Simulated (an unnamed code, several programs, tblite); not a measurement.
Energy against volume for LuAs built on the zincblende prototype, at fixed shape and fractional coordinates, computed by several methods (PBE and r2SCAN, where shown, with plane waves in the unnamed code); the cell shown is that of r2SCAN. The symmetry is F-43m (No. 216, cubic); a = 6.311 Å in the conventional setting, 31.42 Å³ an atom. Lu has 4 As at 2.73 Å; As has 4 Lu at 2.73 Å. No spin polarisation and no zero-point or thermal motion; the cell was built from a prototype and may be hypothetical. Energies count from each curve's lowest point; fits are third-order Birch-Murnaghan.

```
Lu As
1.0
     0.00000    3.15538    3.15538
     3.15538    0.00000    3.15538
     3.15538    3.15538    0.00000
Lu As
1 1
Direct
  0.00000 0.00000 0.00000
  0.25000 0.25000 0.25000
```

r2SCAN, on the shape of its own relaxed cell:
```csv
V (Å³/atom),E (meV/atom)
29.531,21.74
30.474,5.08
31.416,0.00
32.359,4.95
33.301,18.60
```
V₀ = 31.40 Å³ an atom and B₀ = 57 GPa.

**Question.** GFN2-xTB (tblite), on the shape of the cell shown, as a cluster of 64 atoms at the zone centre, gives
```csv
V (Å³/atom),E (meV/atom)
27.646,69.13
29.531,12.39
31.416,0.00
33.301,16.43
35.186,51.35
```
What equilibrium volume and bulk modulus follow?

**Answer.** V₀ = 31.15 Å³ an atom and B₀ = 42 GPa.

light PBE (260 eV, its own mesh), on the shape of the cell shown:

| V (Å³/atom) | E (meV/atom) |
| --- | --- |
| 28.903 | 73.19 |
| 30.160 | 38.63 |
| 31.416 | 0.00 |
| 32.673 | 26.50 |
| 33.930 | 48.36 |
| 35.186 | 46.75 |

The points scatter about a smooth fit, as a low cutoff and a light mesh can make them, so no fit is quoted.

GFN1-xTB (tblite), on the shape of the cell shown, as a cluster of 64 atoms at the zone centre:
```
V (Å³/atom)  E (meV/atom)
     27.646          0.00
     29.531         50.67
     31.416        120.32
     33.301        202.80
     35.186        294.59
```
This method gives a far smaller gap than DFT, or none.
The lowest point is an end point, so the minimum isn't bracketed.

**Question.** PBE, on the shape of its own relaxed cell, gives

| V (Å³/atom) | E (meV/atom) |
| --- | --- |
| 30.107 | 20.15 |
| 31.068 | 4.69 |
| 32.029 | 0.00 |
| 32.990 | 4.57 |
| 33.951 | 17.19 |

What equilibrium volume and bulk modulus follow?

**Answer.** V₀ = 32.01 Å³ an atom and B₀ = 52 GPa.

Spin-orbit coupling is left out.

Wall time of the runs, where recorded: PBE single point in the unnamed code (11 runs, 2 atoms), 0.48 to 1.2 s each on 2 threads; r2SCAN single point in the unnamed code (5 runs, 2 atoms), 2.1 to 3.1 s each on 2 threads. They ran on Intel Xeon Platinum 8488C (Sapphire Rapids). The times give a sense of scale, and aren't a controlled comparison. The hosts were shared with other jobs. The unnamed code was a development build.
